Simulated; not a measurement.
# SrBiAu: input and output

Input file of the program:

```yaml
crystal:
  lattice:
    - [4.916758, 0.0, 0.0]
    - [-2.458379, 4.258038, 0.0]
    - [0.0, 0.0, 8.550884]
  atoms:
    - { symbol: Sr, position: [0.0, 0.0, 0.0] }
    - { symbol: Sr, position: [0.0, 0.0, 0.5] }
    - { symbol: Au, position: [0.3333, 0.6667, 0.25] }
    - { symbol: Au, position: [0.6666, 0.3333, 0.75] }
    - { symbol: Bi, position: [0.3333, 0.6667, 0.75] }
    - { symbol: Bi, position: [0.6666, 0.3333, 0.25] }
  symmetry: { tolerance: 0.0003 }
kpoints:
  mp_grid: { grid: [6, 6, 3], shift: [0, 0, 0] }
  band_path:
    path:
      - [0.0, 0.0, 0.0]
      - [0.49999997, 4.0e-08, 0.0]
      - [0.33333331, 0.33333339, 0.0]
      - [0.0, 0.0, 0.0]
      - [0.0, 0.0, 0.5]
      - [0.49999997, 4.0e-08, 0.5]
      - [0.33333331, 0.33333339, 0.5]
      - [0.0, 0.0, 0.5]
      - [0.49999997, 4.0e-08, 0.5]
      - [0.49999997, 4.0e-08, 0.0]
      - [0.33333331, 0.33333339, 0.5]
    npoints: 6
magnetization:
  spin_polarized: false
scf:
  occupations: { method: cold, width: 0.285 }
  lower_state_search: "off"
  max_iter: 200
hamiltonian:
  pseudopotentials: { kind: paw }
  xc: r2scan
basis:
  ecutwfc: 500
  fft_grid_basis: typed
output:
  forces: true
  stress: true
  eigenvalues: true
  bader: true
  populations: true
  elf: true
  write_potential: true
  volumetric_format: npy
  dos:
    e_range: [-12, 8]
    de: 0.05
    projected: { site_lists: { Au: [Au], Bi: [Bi], Sr: [Sr] } }
checkpoint:
  read: saved_state
```

The saved state is an earlier solution for the same cell, perhaps on another mesh. 

Excerpt of what it printed:

```
Free energy (F): -58264.3928 eV
F+E_penalty+E_count: -58264.3928 eV  (lagrangian_ev)
Harris-Foulkes:  -58264.3928 eV  (|F-HF|=1.69e-8)
Internal energy: -58264.3928 eV  (E = F + TS)
E sigma→0 (E₀):  -58264.3928 eV
Fermi energy:    11.0695 eV
Smearing:        width narrowed from 0.2850 eV (input) to 0.0708 eV after iteration 7, whose occupations did not sum to the number of electrons (Fermi level in a gap)
--- Per-component energies (eV) ---
  E_band       = -1170.8879
  E_kinetic    = 2306.5426
  E_local      = -10012.8702  (includes V_loc(G=0)·N_el)
  E_nonlocal   = 1670.5660
  E_hartree    = 3746.0057
  E_xc         = -1043.6469
  E_vxc        = -1281.9708  (∫ρ·V_xc dr)
  E_paw        = -46273.3165  (= ΣΔE_a)
  E_vpaw       = -1428.9276  (= ΣTr[D̂ρ^β])
  E_aug_tail   = 0.0009  (compensation charges beyond the density's cutoff)
  E_vtau       = 83.7445  (kinetic-family band-sum trace: ∫τ·v_τ [+ j·A + Jᵃ·Aᵃ] dr)
  E_ewald      = -8658.7809
  E_core_change = 1.1064  (= ΣΔE_core)
  E_smearing   = 0.0000  (= −TS)
  E_count      =  0.0000  (occupations off the electron count; not in F)
--- Stress (GPa, compression-positive) ---
       -1.6320       0.0000       0.0000
        0.0000      -1.6320       0.0000
        0.0000       0.0000       1.2700
  P = ⅓ Tr σ = -0.6647 GPa (-6.647 kbar)
--- Löwdin populations: 6 sites ---
  site symbol       q [e]
     0     Sr      8.4522
     1     Sr      8.4522
     2     Au     18.8872
     3     Au     18.8872
     4     Bi     16.2488
     5     Bi     16.2488
  spilling = 0.0094 (of n_electrons = 88.0000)
```

Origin: a known structure type with other elements, at an estimated volume, so it need not be a known compound. 

The run behind this (6 atoms in its input) needed 97 s of wall time on one thread (processor not recorded). The program was a development build.
